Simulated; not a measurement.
# NbInS2: the cost of one run

Computed with an electronic-structure code (DFT PBE, scalar-relativistic, plane waves, PAW, unless a step's input says otherwise).

## (1) The structure to begin with

Symmetry: P-6m2, No. 187, hexagonal system. The conventional cell has a = 3.339 Å, b = 3.339 Å, c = 8.746 Å, α = 90.00°, β = 90.00°, γ = 120.00°. Nb (site symmetry -6m2) is surrounded by 6 S at 2.48 Å. Around In (site symmetry -6m2) lie 2 S at 2.81 Å. Around S (site symmetry 3m) lie 3 Nb at 2.48 Å and 1 In at 2.81 Å.

Coordinates:

```
CELL_PARAMETERS angstrom
3.33886 0.00000 0.00000
-1.66943 2.89154 0.00000
0.00000 0.00000 8.74561
ATOMIC_POSITIONS crystal
Nb 0.66667 0.33333 0.50000
In 0.33333 0.66667 0.00000
S 0.33333 0.66667 0.67895
S 0.33333 0.66667 0.32105
```

The structure comes from the Materials Project (structure only).

(A quick probe on a coarse mesh, which set the mesh and smearing, is not shown.)

## (3) The relaxation

Input file input.yaml:

```yaml
crystal:
  lattice:
    - [3.3388606147, 0.0, 0.0]
    - [-1.6694303073, 2.891538112, 0.0]
    - [0.0, 0.0, 8.74560753]
  atoms:
    - { symbol: Nb, position: [0.66666667, 0.33333333, 0.5] }
    - { symbol: In, position: [0.33333333, 0.66666667, 0.0] }
    - { symbol: S, position: [0.33333333, 0.66666667, 0.67894648] }
    - { symbol: S, position: [0.33333333, 0.66666667, 0.32105352] }
basis:
  ecutwfc: 420
kpoints:
  mp_grid: { grid: [15, 15, 6] }
hamiltonian:
  xc: pbe
scf:
  occupations: { method: gaussian, width: 0.1 }
output:
  forces: true
  stress: true
  eigenvalues: true
  write_density: true
  write_potential: true
  elf: true
  volumetric_format: npy
relax:
  adjacent_minimum: "off"
  f_tol: 0.005
  max_steps: 80
  cell: { stress_tol: 0.05 }
```

Command:

```console
> dft run input.yaml --threads 1 --pin off --max-ram 3072MiB --backend cpu --events-out ev --progress --plain --runs-dir out
```

What time and memory should one allow on 1 thread of an Arm CPU, shared host?

About 99 s, with a peak of 0.47 GiB.
